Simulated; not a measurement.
Below is a relaxed structure of PdPt2Se6. The cell was found from a structure generator's guess, not taken from experiment.

All numbers below come from DFT PBE, scalar-relativistic, plane waves, PAW. Cutoff 420 eV, Γ-centred mesh, Gaussian smearing, no spin polarisation.

```
Pd Pt Se
1.0
     6.56829    0.00000    0.00000
    -3.28414    5.68831    0.00000
     0.00000    0.00000    5.17738
Pd Pt Se
1 2 6
Cartesian
  0.0000 0.0000 0.0000
  0.0000 3.7922 0.0000
  3.2841 1.8961 0.0000
  2.2045 0.0000 1.2905
  -1.1022 1.9091 1.2905
  2.1819 3.7792 1.2905
  4.3638 0.0000 3.8869
  1.1022 1.9091 3.8869
  -2.1819 3.7792 3.8869
```

The zero of energy is the elements' standard structures at the same level; no fitted shifts are applied.

Task: Find its symmetry and describe it.

Result: P-31m (No. 162), with Pd and Pt ordered on cadmium iodide sites. Conventional cell: a = 6.568 Å, c = 5.177 Å. Pd has 6 Se at 2.55 Å; around Pt lie 6 Se at 2.54 Å; Se has 2 Pt at 2.54 Å and 1 Pd at 2.55 Å.

Task: How far does it lie from the elements in energy?

Result: −0.35 eV/atom. A negative formation energy is needed for stability but isn't enough: competing phases decide.

Task: Is it a metal?

Result: Yes, bands cross the Fermi level on the 6×6×8 mesh.

The last run used a 6×6×8 mesh (in the run's order of axes) for its 9-atom cell and Gaussian smearing of 0.10 eV. Weakly bound directions are ill-defined at this level, which has no dispersion term. These runs have no spin–orbit coupling, which can matter for Pt. The reference form of Se is held partly by dispersion forces, which this level lacks. A structure relaxed within its symmetry needn't be a true minimum.

Wall time of the runs with 9 atoms in the input, where recorded: PBE single point (3 runs), 8.5 to 39 s each; PBE cell relaxation (2 runs), 64 s to 2.4 min each. They ran on one thread of Arm Neoverse V2. Launch command: `dft run input.yaml --threads 1 --pin off --max-ram 2560MiB --backend cpu --events-out ev --progress --plain --runs-dir out`. This isn't a like-for-like benchmark. The hosts were shared, and the program was a development build.
